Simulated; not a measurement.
What spin–orbit coupling does to the bands of CuO

```
Cu O
1.0
     2.63683    0.00000    0.00000
     0.00000    2.63683    0.00000
     0.00000    0.00000    2.63683
Cu O
1 1
Direct
  0.00000 0.00000 0.00000
  0.50000 0.50000 0.50000
```

Atoms are numbered in the order listed.

The cell was built from the CsCl type and relaxed in the same program, and has space group Pm-3m; it needn't be a known or the stable phase.

All numbers are computed: DFT, PBE, all-electron LAPW, scalar-relativistic; DFT, PBE, all-electron LAPW, Dirac equation with spin-orbit coupling.

Sampling and basis: a Γ-centred 12×12×12 k mesh, Fermi–Dirac smearing of 0.08 eV, basis error target 0.25 meV/atom, no spin polarisation.

Levels between -8 and 5 eV, each run counted from its own valence-band top where it has a gap, else its Fermi level. Scalar levels are listed once for both spins; with the coupling every spinor state is counted. Levels near the edges of the range can cross them.

**Question.** At Γ (0.000, 0.000, 0.000) the scalar-relativistic levels are -3.20 (×2), -1.82 (×3), -1.55 (×3), 0.68. What are they with spin–orbit coupling?

**Answer.** -3.23 (×4), -1.86 (×2), -1.81 (×4), -1.62 (×4), -1.45 (×2), 0.67 (×2).

**Question.** At X (0.000, 0.500, 0.000) the scalar-relativistic levels are -7.64, -3.32 (×2), -2.95, -1.49, -1.10, 0.40 (×2). What are they with spin–orbit coupling?

**Answer.** -7.65 (×2), -3.37 (×2), -3.30 (×2), -2.96 (×2), -1.50 (×2), -1.12 (×2), 0.36 (×2), 0.43 (×2).

**Question.** At M (0.500, 0.500, 0.000) the scalar-relativistic levels are -5.25 (×2), -2.91, -2.07, -1.99 (×2), -1.13, -0.89. What are they with spin–orbit coupling?

**Answer.** -5.26 (×2), -5.25 (×2), -2.95 (×2), -2.14 (×2), -2.05 (×2), -1.92 (×2), -1.12 (×2), -0.89 (×2).

Run times: of two timed runs behind this (inputs of 2 atoms), the shorter took 21 s of wall time and the longer 2.4 min, on one thread of Arm Neoverse V2. Launch command: `dft run input.yaml --threads 1 --pin off --max-ram 2048MiB --backend cpu --events-out ev --progress --plain --runs-dir out`. The hosts were shared with other jobs. The program was a development build.
